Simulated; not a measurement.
# YbSn (CuAu type): zero-pressure volume and bulk modulus with r²SCAN + D3(BJ)-ATM

One table from this session's results is given with a row withheld; the runs are named, their logs left out.

Method: DFT r²SCAN + D3(BJ)-ATM, scalar-relativistic, plane waves, PAW.

1 further run of the same task is left out (it didn't finish).

**The system as given**

The structure is tetragonal, space group P4/mmm (No. 123). The conventional cell has a = 3.456 Å, b = 3.456 Å, c = 4.530 Å, α = 90.00°, β = 90.00°, γ = 90.00°. Around Yb (site symmetry 4/mmm) lie 8 Sn at 3.33 Å and 4 Yb at 3.46 Å. Around Sn (site symmetry 4/mmm) lie 8 Yb at 3.33 Å and 4 Sn at 3.46 Å.

As a file:

```
Yb Sn
1.0
     3.45642    0.00000    0.00000
     0.00000    3.45642    0.00000
     0.00000    0.00000    4.53038
Yb Sn
1 1
Direct
  0.00000 0.00000 0.00000
  0.50000 0.50000 0.50000
```

An earlier run on this cell at PBE gave -0.24 GPa at 27.062 Å³/atom (8×8×6 mesh), a metal on this mesh.

Set-up of the first run:

File input.yaml:

```yaml
crystal:
  lattice:
    - [3.4564176509, 0.0, 0.0]
    - [0.0, 3.4564176509, 0.0]
    - [0.0, 0.0, 4.5303759923]
  atoms:
    - { symbol: Yb, position: [0.0, 0.0, 0.0] }
    - { symbol: Sn, position: [0.5, 0.5, 0.5] }
basis:
  ecutwfc: 500
  ecutrho_ratio: 4
kpoints:
  mp_grid: { grid: [8, 8, 6] }
hamiltonian:
  xc: r2scan
  dispersion: d3bjatm
scf:
  occupations: { method: gaussian, width: 0.05 }
output:
  forces: true
  stress: true
  eigenvalues: true
relax:
  f_tol: 0.02
  max_steps: 40
  cell: { stress_tol: 0.2, fix: [volume] }
```

Started as:

```bash
$ dft run input.yaml --threads 4 --pin off --max-ram 6144MiB --backend cpu --events-out ev --progress --plain --runs-dir out
```

Among the steps run: At the given cell; Stepping to 26.645 Å³/atom; Stepping to 25.844 Å³/atom; Stepping to 25.850 Å³/atom; Volume × 0.98 of the new zero; Volume × 1.02 of the new zero; Volume × 0.96 of the new zero; Volume × 1.04 of the new zero.

One table of the session follows, with a row left open; its other results are not shown here.

It belongs to the step «Energy and pressure against volume». 

| volume (Å³/atom) | energy (meV/atom) | pressure (GPa) |
| --- | --- | --- |
| 24.816 | 7.56 | 2.44 |
| 25.333 | 1.79 | 1.15 |
| 25.850 | 0.00 | -0.03 |
| 26.367 | ? | ? |
| 26.884 | 6.91 | -2.03 |

Estimate the missing values for volume (Å³/atom) = 26.367.

Worked estimate for «energy (meV/atom)». A straight line through the neighbours (25.850, 0.00) and (26.884, 6.91) gives 0.00 + (6.91 − 0.00) × (26.367 − 25.850) / (26.884 − 25.850) = 3.46; a parabola fitted to 3 rows on both sides gives 1.71.

**Answer.** energy (meV/atom): 1.84; pressure (GPa): -1.08. In «energy (meV/atom)» the line misses by +1.62 and the parabola by -0.13.

Time and hardware: 9 of the runs behind this (inputs of 2 atoms) took 3.2 to 12 s of wall time each (median 8.7 s), on 4 threads of Arm Neoverse V1. Among them: PBE fixed-volume relaxation, 3.2 s. The hosts were shared with other jobs. The program was a development build.
